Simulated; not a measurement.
Theory: DFT PBE, scalar-relativistic, plane waves, PAW. All cells share a 420 eV cutoff and Γ-centred k meshes spaced at most about 0.3 Å⁻¹ (about 0.25 or finer for metals, 2π included). Spin is collinear.

Temperature and zero-point effects are left out.

Two forms of VWS3 were relaxed alike.

A. (parallel moments up to 3.3 μB)

```xyz
5
Lattice="4.6807 0.0000 0.0000 0.0000 4.6807 0.0000 0.0000 0.0000 4.6807" Properties=species:S:1:pos:R:3 pbc="T T T"
V     2.3404    2.3404    2.3404
S     2.3404    0.0000    0.0000
S     0.0000    2.3404    0.0000
S     0.0000    0.0000    2.3404
W     0.0000    0.0000    0.0000
```

B. (parallel moments up to 1.9 μB)

```xyz
5
Lattice="3.7837 0.0000 0.0000 -1.8918 3.2767 0.0000 0.0000 0.0000 8.1940" Properties=species:S:1:pos:R:3 pbc="T T T"
V     0.0000    0.0000    0.0000
S     0.0000    2.1845    6.8527
S     0.0000    2.1845    1.3413
S     0.0000    0.0000    4.0970
W     1.8918    1.0922    4.0970
```

Question: Which is lower in energy, and by how much?

Answer: B is lower, by 117 meV/atom. A has the cubic perovskite type, space group Pm-3m (No. 221), 20.5 Å³/atom and no gap on its mesh; B has space group P-6m2 (No. 187), 20.3 Å³/atom and no gap. Counting S atoms around V and W (those within 1.25 times the shortest such distance or 1.15 times the sum of covalent radii, 1.27 where that leaves under three; the shortest distance is added where it exceeds 1.18 times the sum of covalent radii), A has V 12 from 3.3 Å, W 6 and B has V 6, W 3. Even the lower one lies +0.22 eV/atom against the reference forms of the elements (uncorrected), so neither is stable at this level. In A, around V lie 12 S at 3.31 Å; S has 2 W at 2.34 Å, 4 V at 3.31 Å and 8 S at 3.31 Å; around W lie 6 S at 2.34 Å. In B, around V lie 6 S at 2.56 Å; around S on a site of symmetry 3m lie 3 V at 2.56 Å and 1 S at 2.68 Å; W is surrounded by 3 S at 2.18 Å; 1 more site not described. Both come from invented guesses. The two hold different spin states, and a Hubbard U can change their order.

No dispersion correction is applied, so the spacing and binding between layers, chains or molecules are poorly described (P-6m2), and this can change margins and order among such cells. These runs have no spin–orbit coupling, which can matter for W. No Hubbard U is applied to the 3d shell of V. The magnetic state reached may not be the lowest. Cells relaxed within their symmetry can be saddle points. Some candidate types were left out of the draw beforehand, so a known form may be missing.
